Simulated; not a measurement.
Theory: DFT PBE, scalar-relativistic, plane waves, PAW. Several structures of Ti5W were relaxed, and the powder pattern of one of them was computed from 10° to 70° in 2θ (λ = 1.5406 Å; lines under 1 % are left out).

Cu Kα1 powder pattern (kinematic, no thermal factors).
2θ (°) (relative intensity): 12.65 (43), 19.02 (16), 25.45 (7), 31.96 (3), 34.54 (8), 35.15 (14), 36.92 (11), 38.59 (27), 38.67 (27), 39.22 (6), 39.73 (100), 40.84 (6), 43.39 (12), 43.43 (4), 45.34 (3), 46.86 (3), 47.77 (9), 51.01 (2), 52.27 (2), 52.74 (5), 55.77 (17), 58.23 (3), 59.07 (7), 59.42 (1), 59.48 (2), 60.68 (2), 61.08 (3), 62.65 (2), 64.18 (1), 65.36 (1), 66.88 (2), 67.34 (1), 67.71 (2), 68.84 (2)

**Question.** Which structure gives it?
A. Space group Cmmm (No. 65), orthorhombic, a = 3.125 Å, b = 4.654 Å, c = 13.989 Å. Ti on a site of symmetry mm2 has 8 Ti at 2.80–2.88 Å, 2 Ti at 3.13 Å and 4 Ti at 3.32–3.36 Å; Ti on a second site of symmetry mm2 has 2 W at 2.70 Å, 6 Ti at 2.80–2.88 Å, 2 Ti at 3.13 Å, 2 W at 3.21 Å and 2 Ti at 3.36 Å; around W lie 4 Ti at 2.70 Å, 4 W at 2.80 Å, 2 W at 3.13 Å and 4 Ti at 3.21 Å; 1 more site not described.
B. Space group P-6m2 (No. 187), hexagonal, a = 2.877 Å, c = 14.251 Å. Around Ti on a site of symmetry 3m lie 9 Ti at 2.86–2.88 Å and 3 W at 2.92 Å; around Ti on a site of symmetry -6m2 lie 12 Ti at 2.88–2.91 Å; W is surrounded by 6 W at 2.88 Å and 6 Ti at 2.92 Å; 1 more site not described.
C. Space group P4/mmm (No. 123), tetragonal, a = 2.742 Å, c = 13.529 Å. Around Ti on a site of symmetry 4mm lie 4 Ti at 2.74 Å and 8 Ti at 2.95–2.98 Å; around Ti on a second site of symmetry 4mm lie 4 Ti at 2.74 Å, 4 Ti at 2.98 Å and 4 W at 2.99 Å; W is surrounded by 4 W at 2.74 Å and 8 Ti at 2.99 Å; 1 more site not described.

**Answer.** A. Its strongest line, at 2θ = 39.73°, has d = λ/(2 sin θ) = 2.267 Å and is the (1 1 3) reflection of the conventional Cmmm cell with a = 3.125 Å, b = 4.654 Å, c = 13.989 Å. The others have their strongest lines at 40.9° (B); 38.4° (C).

The cells needn't be stable.
